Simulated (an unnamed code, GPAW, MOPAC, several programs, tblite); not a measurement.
SrBrI (Janus 2H monolayer) from semi-empirical methods to plane-wave DFT

SrBrI as a Janus 2H monolayer, relaxed with r2SCAN in the unnamed code, was computed with several methods. In-plane lattice: a = 4.473 Å, b = 4.473 Å, γ = 120.0°; thickness between the outer nuclei 3.80 Å. Sr is surrounded by 3 Br at 3.11 Å and 3 I at 3.31 Å; Br is surrounded by 3 Sr at 3.11 Å; I is surrounded by 3 Sr at 3.31 Å. No spin polarisation. The prototype was imposed, so other structures may be more stable.

```
Sr Br I
1.0
     4.47274    0.00000    0.00000
    -2.23637    3.87351    0.00000
     0.00000    0.00000   31.96672
Sr Br I
1 1 1
Cartesian
  0.0000 2.5823 9.1116
  2.2364 1.2912 10.8424
  2.2364 1.2912 7.0460
```
Two periodic directions, a and b.

Gaps and times are for a single point on this cell. Times are rough, from shared hosts (AMD EPYC 7R43 64-Core Processor), and each method has its own mesh. PM6 (MOPAC), PM7 (MOPAC), GFN1-xTB (tblite), GFN2-xTB (tblite) treat a cluster of cells at its zone centre, which samples few k points: where these miss a band edge, the gap comes out too large for that reason alone. Gaps from k meshes are read at a limited set of points (mesh, symmetry points, PBE's band edges), so each method's own least gap may be somewhat smaller. xTB and the PM methods were fitted mostly to molecules, and can miss a solid's gap by electronvolts. Minimal bases can be far off for gaps. d marks a direct gap, i an indirect one (no mark: not told apart).

```csv
method,kind,gap (eV),atoms computed,processor time
PM6 (MOPAC),semi-empirical,8.23,27,-
PM7 (MOPAC),semi-empirical,7.56,27,-
GFN2-xTB (tblite),tight binding,5.19,27,-
GFN1-xTB (tblite),tight binding,4.24,27,-
light PBE (260 eV and a coarse mesh),light plane-wave,3.71 i,3,7.9 s
PBE,semilocal,3.70 i,3,17 s
PBE/single zeta (GPAW),small basis,3.71 i,3,-
r2SCAN,semilocal,4.07 i,3,42 s
```

Against r2SCAN (4.07 eV) and with closed or daggered gaps left aside, the nearest gap at the points sampled is that of GFN1-xTB (tblite) (+0.17 eV) and the farthest that of PM6 (MOPAC) (+4.16 eV). r2SCAN is only a yardstick of convenience: semilocal gaps usually lie below measured ones, which GLLB-SC and hybrids aim to mend.

Runs without a result: GLLB-SC (GPAW) (single point).

No spin-orbit coupling is included; it can move band edges with weight on the heavy atoms by tenths of an eV.
